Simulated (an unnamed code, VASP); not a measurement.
**GaHN (armchair GaN ribbon N=4 H edges) in two plane-wave programs**

One calculation is typed for both programs; each brings its own data sets. How far apart do they land? The cell is taken from a series of runs on this material, whose earlier steps may have relaxed, scaled, displaced or heated it; both programs get it as it stands.

Calculated with the unnamed code; plane waves, with VASP 6.6.1 beside it; PBE, LDA and PBEsol.

### 1. Starting point

The cell holds 12 atoms: 4 Ga, 4 N and 4 H. Cell: a = 14.456 Å, b = 7.000 Å, c = 5.581 Å, α = 90.0°, β = 90.0°, γ = 90.0°. Vacuum lies along a and b. The structure's axis is c.

As a file:

```xyz
12
Lattice="14.4560 0.0000 0.0000 0.0000 7.0000 0.0000 0.0000 0.0000 5.5810" Properties=species:S:1:pos:R:3
Ga    4.7886    3.5000    5.5733
Ga    8.0098    3.5000    0.0373
Ga    6.4467    3.5000    2.8278
Ga    9.6679    3.5000    2.7828
N     4.9011    3.5000    1.8230
N     8.0478    3.5000    1.8896
N     6.4086    3.5000    4.6801
N     9.5554    3.5000    4.6135
H    11.0301    3.5000    2.0314
H     4.0245    3.5000    2.3416
H     3.4264    3.5000    4.8219
H    10.4320    3.5000    5.1321
```

### 2. VASP: single point, PBE

A single point takes one fixed geometry, so differences don't come from the geometry; what else differs is listed under the comparison.

Lines of VASP's logs that name or quote its potential files are left out.

INCAR

```
SYSTEM = GaHN
PREC = Accurate
ENCUT = 520
EDIFF = 1E-06
NELM = 120
ISMEAR = -1
SIGMA = 0.05
LREAL = .FALSE.
ALGO = Normal
GGA = PE
NBANDS = 50
LORBIT = 11
LWAVE = .FALSE.
LCHARG = .FALSE.
ISIF = 2
LASPH = .TRUE.
GGA_COMPAT = .FALSE.
EFERMI = MIDGAP
KPAR = 2
```

POSCAR

```
GaHN
1.0
   14.4560000000      0.0000000000      0.0000000000
    0.0000000000      7.0000000000      0.0000000000
    0.0000000000      0.0000000000      5.5810176023
Ga N H
4 4 4
Direct
    0.3312506200      0.5000000000      0.9986157100
    0.5540789075      0.5000000000      0.0066806960
    0.4459542095      0.5000000000      0.5066806960
    0.6687824970      0.5000000000      0.4986157100
    0.3390337130      0.5000000000      0.3266417370
    0.5567132215      0.5000000000      0.3385689600
    0.4433198955      0.5000000000      0.8385689600
    0.6609994040      0.5000000000      0.8266417370
    0.7630096360      0.5000000000      0.3639758050
    0.2783940180      0.5000000000      0.4195711450
    0.2370234810      0.5000000000      0.8639758050
    0.7216390990      0.5000000000      0.9195711450
```

KPOINTS

```
Automatic mesh
0
Gamma
1 1 15
0 0 0
```

PAW data sets: Ga_d, N and H (PBE family, release 64).

Command:

```sh
$ mpirun -np 2 vasp_std
```

Numbers of over 12 decimals in the logs are rounded to 6 here.

Log:

```text
[banner, memory and clock lines left out]
running    2 mpi-ranks, on    1 nodes
 distrk:  each k-point on    1 cores,    2 groups
 distr:  one band on    1 cores,    1 groups

 POSCAR found type information on POSCAR GaN H
 POSCAR found :  3 types and      12 ions
 LDA part: xc-table for (Slater+PW92), standard interpolation
 POSCAR, INCAR and KPOINTS ok, starting setup
 FFT: planning ... GRIDC
 FFT: planning ... GRID_SOFT
 FFT: planning ... GRID
 WAVECAR not read
 entering main loop
       N       E                     dE             d eps       ncg     rms          rms(c)
DAV:   1     0.625705444894E+03    0.62571E+03   -0.32948E+04   816   0.144E+03
DAV:   2     0.662758266363E+02   -0.55943E+03   -0.53549E+03   992   0.342E+02
DAV:   3    -0.615158478529E+02   -0.12779E+03   -0.12653E+03  1032   0.158E+02
DAV:   4    -0.719504252144E+02   -0.10435E+02   -0.10355E+02  1104   0.497E+01
DAV:   5    -0.722851485188E+02   -0.33472E+00   -0.33429E+00  1102   0.882E+00    0.187E+01
DAV:   6    -0.593023216634E+02    0.12983E+02   -0.42181E+01  1472   0.583E+01    0.597E+00
DAV:   7    -0.595917030816E+02   -0.28938E+00   -0.71625E+00   880   0.135E+01    0.507E+00
DAV:   8    -0.593488977865E+02    0.24281E+00   -0.17228E+00  1192   0.156E+01    0.177E+00
DAV:   9    -0.591979322284E+02    0.15097E+00   -0.63860E-01  1168   0.101E+01    0.565E-01
DAV:  10    -0.592128339961E+02   -0.14902E-01   -0.10271E-01   854   0.253E+00    0.348E-01
DAV:  11    -0.592160235353E+02   -0.31895E-02   -0.21819E-02   936   0.366E+00    0.192E-01
DAV:  12    -0.592172974390E+02   -0.12739E-02   -0.17268E-02  1100   0.121E+00    0.121E-01
DAV:  13    -0.592183893636E+02   -0.10919E-02   -0.23876E-03   950   0.714E-01    0.539E-02
DAV:  14    -0.592187800756E+02   -0.39071E-03   -0.14486E-03   992   0.285E-01    0.270E-02
DAV:  15    -0.592187392694E+02    0.40806E-04   -0.35249E-04   960   0.314E-01    0.208E-02
DAV:  16    -0.592191833809E+02   -0.44411E-03   -0.99975E-05   960   0.229E-01    0.120E-02
DAV:  17    -0.592199242279E+02   -0.74085E-03   -0.10427E-04   856   0.100E-01    0.737E-03
DAV:  18    -0.592202440892E+02   -0.31986E-03   -0.58136E-05   872   0.566E-02    0.669E-03
DAV:  19    -0.592203018161E+02   -0.57727E-04   -0.18087E-05   934   0.289E-02    0.443E-03
DAV:  20    -0.592203151658E+02   -0.13350E-04   -0.71294E-06   928   0.538E-02    0.184E-03
DAV:  21    -0.592203238252E+02   -0.86594E-05   -0.32680E-06   810   0.160E-02    0.173E-03
DAV:  22    -0.592203290672E+02   -0.52420E-05   -0.85873E-07   612   0.104E-02    0.330E-04
DAV:  23    -0.592203319887E+02   -0.29215E-05   -0.52338E-07   636   0.523E-03    0.409E-04
DAV:  24    -0.592203329834E+02   -0.99468E-06   -0.16529E-07   600   0.443E-03
   1 F= -.59220333E+02 E0= -.59220333E+02  d E =-.155054E-13
```

Parts of OUTCAR (step 2):

```text
ion  position               nearest neighbor table
   1  0.331  0.500  0.999-  11 1.56   5 1.83   7 1.85
   2  0.554  0.500  0.007-   8 1.84   6 1.85   7 1.86
   3  0.446  0.500  0.507-   5 1.84   7 1.85   6 1.86
   4  0.669  0.500  0.499-   9 1.56   8 1.83   6 1.85
   5  0.339  0.500  0.327-  10 1.02   1 1.83   3 1.84
   6  0.557  0.500  0.339-   4 1.85   2 1.85   3 1.86
   7  0.443  0.500  0.839-   1 1.85   3 1.85   2 1.86
   8  0.661  0.500  0.827-  12 1.02   4 1.83   2 1.84
   9  0.763  0.500  0.364-   4 1.56
  10  0.278  0.500  0.420-   5 1.02
  11  0.237  0.500  0.864-   1 1.56
  12  0.722  0.500  0.920-   8 1.02

  LATTYP: Found a simple orthorhombic cell.
 ALAT       =     5.5810176023
 B/A-ratio  =     1.2542515539
 C/A-ratio  =     2.5902086376

 Subroutine GETGRP returns: Found  4 space group operations
 (whereof  2 operations were pure point group operations)

The static configuration has the point symmetry C_1h.
 The point group associated with its full space group is C_2v.

 Found      8 irreducible k-points:

   k-points           NKPTS =      8   k-points in BZ     NKDIM =      8   number of bands    NBANDS=     50

   dimension x,y,z NGX =   108 NGY =   54 NGZ =   42
   dimension x,y,z NGXF=   216 NGYF=  108 NGZF=   84

   ENCUT  =  520.0 eV  38.22 Ry    6.18 a.u.  26.88 13.02 10.38*2*pi/ulx,y,z

   NELECT =      76.0000    total number of electrons

 k-points in reciprocal lattice and weights: Automatic mesh
   0.00000000  0.00000000  0.00000000       0.067
   0.00000000  0.00000000  0.06666667       0.133
   0.00000000  0.00000000  0.13333333       0.133
   0.00000000  0.00000000  0.20000000       0.133
   0.00000000  0.00000000  0.26666667       0.133
   0.00000000  0.00000000  0.33333333       0.133
   0.00000000  0.00000000  0.40000000       0.133
   0.00000000  0.00000000  0.46666667       0.133

 average (electrostatic) potential at core
       1 -72.4124       2 -72.3144       3 -72.3144       4 -72.4124       5 -70.6831
       6 -70.6096       7 -70.6096       8 -70.6831       9 -38.8211      10 -41.3373
      11 -38.8211      12 -41.3373

 E-fermi :  -2.0337

 k-point     1 :       0.0000    0.0000    0.0000
  band No.  band energies     occupation
    ...
     34      -4.6045      2.00000
     35      -4.5984      2.00000
     36      -4.5252      2.00000
     37      -3.7134      2.00000
     38      -3.6494      2.00000
     39      -0.4180      0.00000
     40       0.8027      0.00000
     41       1.0204      0.00000
     42       1.1056      0.00000
     43       1.1948      0.00000
    ...

 k-point     2 :       0.0000    0.0000    0.0667
  band No.  band energies     occupation
    ...
     34      -4.6142      2.00000
     35      -4.5942      2.00000
     36      -4.5507      2.00000
     37      -3.7444      2.00000
     38      -3.6588      2.00000
     39      -0.3969      0.00000
     40       0.7975      0.00000
     41       1.0305      0.00000
     42       1.1245      0.00000
     43       1.1826      0.00000
    ...

 k-point     3 :       0.0000    0.0000    0.1333
  band No.  band energies     occupation
    ...
     34      -4.6597      2.00000
     35      -4.6292      2.00000
     36      -4.5637      2.00000
     37      -3.8337      2.00000
     38      -3.6871      2.00000
     39      -0.3319      0.00000
     40       0.7846      0.00000
     41       1.0542      0.00000
     42       1.1442      0.00000
     43       1.1793      0.00000
    ...

  Total       -0.2956953      0.4453237     -0.3353943      0.0000000      0.0000000      0.0000000
  in kB       -0.8388714      1.2633590     -0.9514954      0.0000000      0.0000000      0.0000000
  external PRESSURE =      -0.1756693 kB  Pullay stress =       0.0000000 kB

  energy-cutoff  :      520.00
  volume of cell :      564.75
      direct lattice vectors                 reciprocal lattice vectors
    14.456000000  0.000000000  0.000000000     0.069175429  0.000000000  0.000000000
     0.000000000  7.000000000  0.000000000     0.000000000  0.142857143  0.000000000
     0.000000000  0.000000000  5.581017602     0.000000000  0.000000000  0.179178793

 POSITION                                       TOTAL-FORCE (eV/Angst)
 -----------------------------------------------------------------------------------
      4.78856      3.50000      5.57329         0.003526      0.000000      0.009353
      8.00976      3.50000      0.03729         0.006853      0.000000     -0.009067
      6.44671      3.50000      2.82779        -0.006853      0.000000     -0.009067
      9.66792      3.50000      2.78278        -0.003526      0.000000      0.009353
      4.90107      3.50000      1.82299         0.015057      0.000000     -0.009953
      8.04785      3.50000      1.88956         0.002872      0.000000     -0.001912
      6.40863      3.50000      4.68007        -0.002872      0.000000     -0.001912
      9.55541      3.50000      4.61350        -0.015057      0.000000     -0.009953
     11.03007      3.50000      2.03136        -0.018286      0.000000      0.010837
      4.02446      3.50000      2.34163        -0.004043      0.000000      0.000742
      3.42641      3.50000      4.82186         0.018286      0.000000      0.010837
     10.43201      3.50000      5.13214         0.004043      0.000000      0.000742
 -----------------------------------------------------------------------------------
    total drift:                                0.000007     -0.000000      0.000864

  FREE ENERGIE OF THE ION-ELECTRON SYSTEM (eV)
  ---------------------------------------------------
  free  energy   TOTEN  =       -59.2203329834 eV

  energy  without entropy=      -59.2203329834  energy(sigma->0) =      -59.22033298

 total charge
# of ion       s       p       d       tot
------------------------------------------
    1        0.866   0.909  10.098  11.874
    2        0.833   0.905  10.155  11.893
    3        0.833   0.905  10.155  11.893
    4        0.866   0.909  10.098  11.874
    5        1.212   2.610   0.000   3.821
    6        1.217   2.515   0.000   3.732
    7        1.217   2.515   0.000   3.732
    8        1.212   2.610   0.000   3.821
    9        0.536   0.010   0.000   0.546
   10        0.634   0.086   0.000   0.720
   11        0.536   0.010   0.000   0.546
   12        0.634   0.086   0.000   0.720
--------------------------------------------------
tot         10.597  14.067  40.507  65.172

[... 3 further parts left out ...]
```

### 3. The unnamed code: single point, PBE

The unnamed code runs on its default PAW (the set named soft_2) files.

The same cell, functional, mesh and smearing now go to the unnamed code, which takes its cutoff from its data sets.

input.yaml

```yaml
crystal:
  lattice:
    - [14.456, 0.0, 0.0]
    - [0.0, 7.0, 0.0]
    - [0.0, 0.0, 5.5810176023]
  atoms:
    - { symbol: Ga, position: [0.33125062, 0.5, 0.99861571] }
    - { symbol: Ga, position: [0.554078907, 0.5, 0.006680696] }
    - { symbol: "N", position: [0.339033713, 0.5, 0.326641737] }
    - { symbol: "N", position: [0.556713221, 0.5, 0.33856896] }
    - { symbol: H, position: [0.763009636, 0.5, 0.363975805] }
    - { symbol: H, position: [0.278394018, 0.5, 0.419571145] }
    - { symbol: Ga, position: [0.445954209, 0.5, 0.506680696] }
    - { symbol: Ga, position: [0.668782497, 0.5, 0.49861571] }
    - { symbol: "N", position: [0.443319895, 0.5, 0.83856896] }
    - { symbol: "N", position: [0.660999404, 0.5, 0.826641737] }
    - { symbol: H, position: [0.237023481, 0.5, 0.863975805] }
    - { symbol: H, position: [0.721639099, 0.5, 0.919571145] }
kpoints:
  mp_grid: { grid: [1, 1, 15] }
  band_path: { path: ["Γ", Z], npoints: 50 }
scf:
  occupations: { method: fermi_dirac, width: 0.05 }
hamiltonian:
  xc: pbe
output:
  transmission:
    e_range: [-2, 2]
    de: 0.035
    kmesh: [1, 1]
    reduced_basis: true
    leads: [[0, 0]]
  dos: { e_range: [-5, 4] }
  write_potential: true
  write_density: true
  volumetric_format: npy
  elf: true
```

Command:

```sh
$ dft run input.yaml --threads 8 --pin off --max-ram 16384MiB --backend cpu --events-out ev --progress --plain --runs-dir out
```

Log:

```text
Engine: dft, x86_64-unknown-linux-gnu
Pseudopotentials: kind: paw
Pseudopotential: Ga, paw, valence charge 13, recommended cutoff 420 eV (normal), Ga.paw
Pseudopotential: N, paw, valence charge 5, recommended cutoff 420 eV (normal), N.paw
Pseudopotential: H, paw, valence charge 1, recommended cutoff 420 eV (normal), H.paw
Functional definition: PBE
  parameter kappa = 0.804
  parameter beta = 0.066725
  exchange = pbe_x(kappa = kappa, mu = beta*pi^2/3)
  correlation = pbe_c(beta = beta)
Crystal: 12 atoms, lattice volume = 564.754 Å³
Basis set: ecut = 420 eV, 11029 PW (Γ)
Bands: 50, of which v1, the nominal top of the filled ones, is band 38 counted from 1 (37 counted from 0)
Symmetry: 4 space group operations
Space group: Pmc21 (ITA 26), of the structure as read, at distance tolerance 8.3e-5 Å
k-points: 8 of 15 (time reversal used)
Non-local potential: Ga, projectors of the file, l = 0: 2, l = 1: 2, l = 2: 3, l = 3: 1
Non-local potential: N, projectors of the file, l = 0: 2, l = 1: 2, l = 2: 1
Non-local potential: H, projectors of the file, l = 0: 2, l = 1: 1
PAW form: soft (Blöchl's): semilocal exchange-correlation on the pseudo side does not see the compensation charge
PAW one-centre angular grid: Ga, 590 points (default); XC on 64 Gauss nodes
PAW one-centre angular grid: N, 110 points (default); XC on 64 Gauss nodes
PAW one-centre angular grid: H, 110 points (default); XC on 64 Gauss nodes
Initial density: superposition of atomic densities (neutral atoms: chi_scale 0, normalization atom), corrected by the library's trained network
Initial wavefunctions: pseudopotential atomic-orbital guess
Functional: x = pbe(κ = 0.804, μ = 0.219515), c = pbe(β = 0.066725)
SCF iter   1: F=—  HF=-16732.147181 eV  |F-HF|=—  |Δ(HF+E_count)|=         —  Δρ=1.84e-3  dr2=1.37e-2  ethr=1.77e-3  ⟨swp⟩=7.4  Hψ=1856  notcnv=0  defer=4
preconditioner: auto → Resta (q_TF=auto, 1.953 Å⁻¹)  ε∞=1.8  [insulator: Δε(μ)=3.192 eV  Ē_g=14.791 eV  σ=0.050 eV  W_gap=1.00  n_scr=70 (ndim 8)  ℏωp=13.6 eV  f_vac=0.673  D(μ)=0.00/eV (n_scr^D=0)  ε∞_Penn≈1.8  vacuum switching on, ρ_ref=1.6e-2 e/Å³]
SCF iter   2: F=—  HF=-16732.155669 eV  |F-HF|=—  |Δ(HF+E_count)|=   8.49e-3  Δρ=8.45e-4  dr2=3.78e-3  ethr=1.80e-5  ⟨swp⟩=2.0  Hψ=631  notcnv=0  defer=45
SCF iter   3: F=—  HF=-16732.158563 eV  |F-HF|=—  |Δ(HF+E_count)|=   2.89e-3  Δρ=5.18e-4  dr2=1.36e-3  ethr=4.97e-6  ⟨swp⟩=2.0  Hψ=682  notcnv=0  defer=45
SCF iter   4: F=—  HF=-16732.159138 eV  |F-HF|=—  |Δ(HF+E_count)|=   5.75e-4  Δρ=1.20e-4  dr2=8.90e-5  ethr=1.78e-6  ⟨swp⟩=2.6  Hψ=679  notcnv=0  defer=45
SCF iter   5: F=—  HF=-16732.159027 eV  |F-HF|=—  |Δ(HF+E_count)|=   1.11e-4  Δρ=5.11e-5  dr2=1.52e-5  ethr=1.17e-7  ⟨swp⟩=2.0  Hψ=690  notcnv=0  defer=45
SCF iter   6: F=—  HF=-16732.159029 eV  |F-HF|=—  |Δ(HF+E_count)|=   2.30e-6  Δρ=1.89e-5  dr2=1.76e-6  ethr=2.00e-8  ⟨swp⟩=2.0  Hψ=465  notcnv=0  defer=45
SCF iter   7: F=—  HF=-16732.159031 eV  |F-HF|=—  |Δ(HF+E_count)|=   1.39e-6  Δρ=6.29e-6  dr2=2.09e-7  ethr=2.31e-9  ⟨swp⟩=2.0  Hψ=627  notcnv=0  defer=45
SCF iter   8: F=-16732.159031 eV  HF=-16732.159031 eV  |F-HF|=2.10e-8  |Δ(HF+E_count)|=   8.73e-8  Δρ=1.33e-6  dr2=7.03e-9  ethr=1.32e-10  ⟨swp⟩=12.4  Hψ=1647  notcnv=0
SCF 1 converged in 8 iterations: F = -16732.159031 eV  dr2 = 7.03e-9
  greatest PAW one-centre occupation: 0.996 electrons in one spin orbital (limit 2), on the Ga atom at site 0 (counted from 0), in its partial waves of l = 2
NSCF: frozen V_eff on 51 k-points
transmission: 7 of 42 steps passed
transmission: 14 of 42 steps passed
[...]
transmission: 42 of 42 steps passed
WARN: The output density's exchange-correlation potential varies sharply where the density is thin. Do not read a vacuum level from v_tot or v_xc, or from such a field of the output density. On a cell that repeats whose density bears no net charge and no dipole along the vacuum's axis use v_es (v_loc + v_h of the components); under efield.dipole_correction with no amplitude use v_es + v_field, which holds any externa [...]
Second SCF, for the conductance: iteration 1, dr2 8.372e-9 eV
Second SCF, for the conductance: iteration 2, dr2 2.437e-9 eV
Second SCF, for the conductance: iteration 3, dr2 6.412e-10 eV
transmission: 7 of 42 steps passed
transmission: 14 of 42 steps passed
[...]
transmission: 42 of 42 steps passed
SCF converged after 8 iterations
Free energy (F): -16732.159031 eV
Harris-Foulkes:  -16732.159031 eV  (|F-HF|=2.10e-8)
Internal energy: -16732.159031 eV  (E = F + TS)
E sigma→0 (E₀):  -16732.159031 eV
Fermi energy:    -1.298461 eV
--- Per-component energies (eV) ---
  E_band       = -937.079314
  E_kinetic    = 1033.715737
  E_local      = -25355.755003  (includes V_loc(G=0)·N_el)
  E_nonlocal   = 1894.601346
  E_hartree    = 11899.321267
  E_xc         = -546.091428
  E_vxc        = -574.904948  (∫ρ·V_xc dr)
  E_paw        = -8472.760480  (= ΣΔE_a)
  E_vpaw       = -1733.371209  (= ΣTr[D̂ρ^β])
  E_aug_tail   = -0.005216  (compensation charges beyond the density's cutoff)
  E_ewald      = 2814.814745
  E_smearing   = -0.000000  (= −TS)
  E_closure    = 0.000000  (closes the sum)
  Σ components = -16732.159031   (vs F -16732.159031, Δ=0.00e0)
--- Band table (eV; the first three rows and the last of 8) ---
  k-point 0: bands = [... 34 lower, -3.8667, -3.7946, -2.9914, -2.9267, 0.3019, 1.5411, 1.7582, 1.8291, ... 8 higher]
  k-point 1: bands = [... 34 lower, -3.8706, -3.8201, -3.0223, -2.9362, 0.3231, 1.5358, 1.7680, 1.8480, ... 8 higher]
  k-point 2: bands = [... 34 lower, -3.8989, -3.8401, -3.1115, -2.9644, 0.3883, 1.5228, 1.7911, 1.8680, ... 8 higher]
  k-point 7: bands = [... 34 lower, -4.2338, -4.0378, -3.4424, -3.3419, 1.3359, 1.5256, 1.5863, 1.6470, ... 8 higher]
--- Transmission ---
  basis      : 887 plane waves across, 7 finite elements along
  points     : 1, standing for a mesh of 1 x 1
  filling    : by a second SCF (3 iterations) under fermi_dirac of width 0.025852 eV on a mesh of 1 x 1 x 15, whose Fermi level is -1.306587 eV
  energies   : 115 from -2.000000 to 1.990000 eV about the Fermi level, 0.035000 eV apart; the leads are filled to 0.000000 eV, and channels, transmission and decay are at -0.005000 eV
  crystal 0  : N4H4Ga4, at the sites [0, 0], period 5.5810 Å: whole cells are its period
    offset         : up to 0.0000 Å between an atom of the period and one for which it stands
    filled         : 0.5 meV over the level at which it is neutral
    channels       : 0.000000e0 a spin
    conductance    : 1.2248e-13 S/m² at 300 K; may be off by some 0.4 % by where its bands' edges are placed, 0.4 % from the distance to neutral
    slowest decay  : 0.4065 /Å at (0.0000, 0.0000)
```

Elapsed: 1.8 min, on 8 threads of Intel Xeon Platinum 8488C (Sapphire Rapids), shared host; peak memory 2.4 GiB.

### 4. Comparison

Known differences besides the potentials themselves: the cutoff is 420 eV in the unnamed code and 520 eV in VASP. Total energies have different zeros and are not compared.

Both answers:

| quantity | unnamed code | VASP | difference |
| --- | --- | --- | --- |
| gap on the k mesh (eV) | 3.229 | 3.231 | -0.003 |

A gap on the mesh is an upper bound, since the band edges may lie between its points.

(Continued in part 2 of 2.)

[Lines on the potential files, build, host, timing and source positions are cut from VASP's logs without a mark.]

[Logs are printed without paths, hosts, clocks, repeated set-up lines and the standing remarks that a program may print on its own settings, such as how far it seeks lower states.]

[Hosts, paths, dates, database ids (printed as entryN), source tags and the programs' standing remarks are cut or masked in the printed files.]

[VASP runs that did not converge can be left out without a line of their own.]
